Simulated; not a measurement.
A free-standing buckled honeycomb monolayer of As: an output whose functional has been blanked. The cell was relaxed with r2SCAN and then strained (in-plane biaxial +2.0 %), with the atoms relaxed again with r2SCAN; k points keep the names of the unstrained zone.

```
CELL_PARAMETERS angstrom
3.64640 0.00000 0.00000
-1.82320 3.15787 0.00000
0.00000 0.00000 26.41564
ATOMIC_POSITIONS crystal
As 0.33333 0.66667 0.32096
As 0.66667 0.33333 0.37211
```
Periodic in the plane only; c spans the vacuum.

```
Crystal: 2 atoms, lattice volume = 304.173 Å³
Basis set: ecut = 420 eV, 5849 PW (Γ)
Bands: 19, of which v1, the nominal top of the filled ones, is band 15 counted from 1 (14 counted from 0)
Symmetry: 12 space group operations
Space group: P-3m1 (ITA 164)
k-points: 19 of 144
preconditioner: auto → none  [insulator: Δε(μ)=1.836 eV  σ=0.020 eV  ℏωp=6.7 eV]
SCF 1 converged in 6 iterations: F = -9712.258540 eV  dr2 = 5.07e-9
SCF converged after 6 iterations
Free energy (F): -9712.258540 eV
Fermi energy:    -4.713684 eV
--- Per-component energies (eV) ---
  E_band       = -916.419909
  E_kinetic    = 203.824283
  E_local      = -43524.558989
  E_nonlocal   = -1341.466355
  E_hartree    = 21718.423905
  E_xc         = -157.535709
  E_vxc        = -157.055913
  E_paw        = -3669.159196
  E_vpaw       = 465.999655
  E_ewald      = 17058.213508
--- Forces (eV/Å), atoms counted from 1 ---
  atom   1  As      0.00000      0.00000    -0.35826
  atom   2  As      0.00000      0.00000      0.35826
--- 2D stress c σ (N/m, compression-positive) ---
       -0.422725       0.000000       0.000000
        0.000000      -0.422725       0.000000
        0.000000       0.000000       0.000000
  P = ½ c Tr σ = -0.4227 N/m
--- Band table (eV; the first three rows and the last of 19) ---
  k-point 0: bands = […, -40.4210, -18.8529, -12.4489, -5.7728, -5.6494, -5.6494, -3.7634, -2.0513, -2.0513, -0.5221]
  k-point 1: bands = […, -40.4211, -18.7632, -12.4485, -6.5054, -5.8448, -5.7360, -3.1101, -2.1650, -1.8377, -0.4044]
  k-point 2: bands = […, -40.4215, -18.4969, -12.4989, -7.7426, -6.2817, -5.6672, -3.2723, -1.5067 (-1.5067°), -1.4001, -0.0916]
  k-point 18: bands = […, -40.4251, -15.4090, -15.4090, -9.7913, -7.3362, -7.3362, -3.2383, -0.7628, -0.7628, 2.6556]
```

bands.tsv, columns around the gap (it counts bands from 0):
```tsv
# k_distance	band_10	band_11	band_12	band_13	band_14	band_15	band_16	band_17	band_18
# fermi_ev = -4.713684
# [0, 0, 0] at k_distance = 0.000000
# [0.5, 0, 0] at k_distance = 0.994844
# [0.3333333333, 0.3333333333, 0] at k_distance = 1.569218
# [-0.125, 0.244792, 0] at k_distance = 2.580814
# [0, 0.307292, 0] at k_distance = 2.909828
# levels_relative_to = fermi_ev
0.000	-14.139	-7.735	-1.059	-0.936	-0.936	0.950	2.662	2.662	4.192
0.995	-11.785	-9.850	-4.023	-2.738	-2.165	1.165	2.620	3.837	5.689
1.569	-10.695	-10.695	-5.078	-2.623	-2.623	1.475	3.951	3.951	7.369
2.581	-13.567	-7.880	-3.449	-2.218	-0.924	2.062	2.503	3.898	4.880
2.910	-12.968	-8.426	-4.211	-2.308	-1.237	0.897	3.313	3.784	5.439
```
In order the rows are Γ, M, K, (-1/8, 0.245, 0), Γ–M (0.61).

**Question.** Which functional gave these numbers?
A. r2SCAN
B. HSE06
C. PBE
D. LDA

**Answer.** C. PBE. There is no exchange loop, so no exact exchange. With PBE the valence top lies at k = (-1/8, 0.245, 0) and the conduction bottom at Γ–M (0.61 of the way from Γ), 1.82 eV higher; the smallest vertical gap, at Γ, is 1.89 eV. The log narrows the family; the member has to be judged from the numbers.

Command: `dft run input.yaml --threads 2 --pin off --max-ram 20275MiB --backend cpu --events-out ev --progress --plain --runs-dir out`. It took 2.8 s on 2 threads of AMD EPYC 7R13 Processor (Zen 3), with other jobs on the host, load about 3.4 per core; peak host memory 0.71 GiB.

Spin-unpolarised throughout. Whether this structure exists isn't addressed.

Spin-orbit coupling is left out.
